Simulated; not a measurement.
Structure: CSiClCl as a chair-type functionalised monolayer, at its r2SCAN minimum. In-plane lattice: a = 3.253 Å, b = 3.253 Å, γ = 120.0°; thickness between the outer nuclei 4.40 Å. Around C lie 1 Cl at 1.83 Å and 3 Si at 1.95 Å; around Si lie 3 C at 1.95 Å and 1 Cl at 2.03 Å; around Cl lie 1 C at 1.83 Å; around Cl lie 1 Si at 2.03 Å.

```xyz
4
Lattice="3.2531 0.0000 0.0000 -1.6265 2.8172 0.0000 0.0000 0.0000 32.4911" Properties=species:S:1:pos:R:3 pbc="T T F"
C     0.0000    1.8782   10.2468
Si    1.6265    0.9391    9.7072
Cl    0.0000    1.8782   12.0792
Cl    1.6265    0.9391    7.6753
```
Two periodic directions, a and b.

4 runs of a plane-wave code on this cell differ in the functional (and in the settings that go with it). Levels are in eV from each run's valence top; v1 is the last filled band, c1 the first empty one.

Run A, mean stress +1.2 N/m (compression positive):

| point | v5 | v3 | v1 | c1 | c2 | c3 |
| --- | --- | --- | --- | --- | --- | --- |
| Γ | -2.91 | -1.30 | 0.00 | 2.23 | 3.18 | 4.99 |
| M | -4.22 | -3.27 | -0.79 | 2.36 | 3.69 | 4.99 |
| K | -4.86 | -3.25 | -2.48 | 3.98 | 5.08 | 5.54 |

Run B, mean stress -0.2 N/m (compression positive):

| point | v5 | v3 | v1 | c1 | c2 | c3 |
| --- | --- | --- | --- | --- | --- | --- |
| Γ | -3.06 | -1.44 | 0.00 | 3.50 | 4.51 | 6.02 |
| M | -4.48 | -3.51 | -0.87 | 3.50 | 5.14 | 6.36 |
| K | -5.15 | -3.47 | -2.69 | 5.49 | 6.37 | 6.98 |

Run C, mean stress 0.0 N/m (compression positive):

| point | v5 | v3 | v1 | c1 | c2 | c3 |
| --- | --- | --- | --- | --- | --- | --- |
| Γ | -3.05 | -1.43 | 0.00 | 2.66 | 3.65 | 5.64 |
| M | -4.40 | -3.39 | -0.83 | 2.74 | 4.10 | 5.52 |
| K | -5.07 | -3.42 | -2.58 | 4.40 | 5.56 | 6.12 |

Run D, mean stress -2.6 N/m (compression positive):

| point | v5 | v3 | v1 | c1 | c2 | c3 |
| --- | --- | --- | --- | --- | --- | --- |
| Γ | -2.92 | -1.27 | 0.00 | 2.07 | 3.11 | 5.09 |
| M | -4.24 | -3.33 | -0.80 | 2.20 | 3.58 | 4.83 |
| K | -4.89 | -3.29 | -2.54 | 3.88 | 4.92 | 5.40 |

**Question.** Match the runs to LDA, PBE, r2SCAN, HSE06.

**Answer.** A is PBE, B is HSE06, C is r2SCAN, D is LDA. In order of the gap: LDA 2.07, PBE 2.23, r2SCAN 2.66, HSE06 3.50 eV.

Note: simulated data, non-magnetic, for a generated structure that need not be the stable one.

The program warns that its thresholds are loose for a hybrid's stress.

The meshes of the hybrids are coarse, so their gaps aren't converged to the digits shown.

Wall time of the runs with 4 atoms in the input: LDA single point, 3.6 s; PBE band structure, 5.5 s; r2SCAN single point, 7.8 s; PBE relaxation, 19 s; r2SCAN relaxation, 32 s; HSE06 single point, 55 s. They ran on 4 threads of Arm Neoverse V2. Launch command: `dft run input.yaml --threads 4 --pin off --max-ram 5529MiB --backend cpu --events-out ev --progress --plain --runs-dir out`. Each time covers all that its run computed. The hosts were shared, and the program was a development build.
